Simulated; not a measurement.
**Is this TmH3 structure stable?**

The cell was found from a structure generator's guess, not taken from experiment.

The calculation used DFT PBE, scalar-relativistic, plane waves, PAW, and for the lanthanide a 4f-in-core norm-conserving potential. Plane waves to 690 eV, a 16×16×16 mesh through Γ for the 4-atom cell and 0.10 eV Gaussian smearing; no spin polarisation.

```
Tm H
1.0
     0.00000    2.52220    2.52220
     2.52220    0.00000    2.52220
     2.52220    2.52220    0.00000
Tm H
1 3
Direct
  0.00000 0.00000 0.00000
  0.50000 0.50000 0.50000
  0.25000 0.25000 0.25000
  0.75000 0.75000 0.75000
```

Formation energies are uncorrected and refer to the elements' standard structures at the same level (H₂ as a molecule).

Task: These tests were run: energy against the elements; phonons at Γ. What do they show?

Result:

```csv
test,result
energy against the elements,−0.52 eV/atom
phonons at Γ,imaginary modes down to 239i cm⁻¹
```

It fails one test: phonons at Γ. So it isn't even a local minimum.

With hydrogen, zero-point motion can shift formation energies by some tens of meV/atom. The run for the phonons used a 16×16×16 k mesh and Fermi–Dirac smearing of 0.15 eV. Another cell of TmH3 relaxed alike, in Pm-3n, lies 19 meV/atom lower, so this cell isn't the stable form at this level.

The lanthanide is trivalent by construction, without f bands, f moments or other valences. The reference runs of the other elements, and any phases without the lanthanide, used 420 eV, which shifts energies against them by under 10 meV/atom. The lanthanide's reference is the lowest of its hcp, dhcp and fcc cells.

Wall time of the runs, where recorded: PBE single point (4 atoms), 2.8 s; PBE cell relaxation (3 runs, 4 to 8 atoms), 21 to 68 s each; PBE phonon run, 2.7 min. They ran on one thread of Intel Xeon at 2.5 GHz (Skylake/Cascade Lake). Launch command: `dft run input.yaml --threads 1 --pin off --max-ram 2560MiB --backend cpu --events-out ev --progress --plain --runs-dir out`. The times give a sense of scale, and aren't a controlled comparison. The hosts were shared with other jobs. The program was a development build.
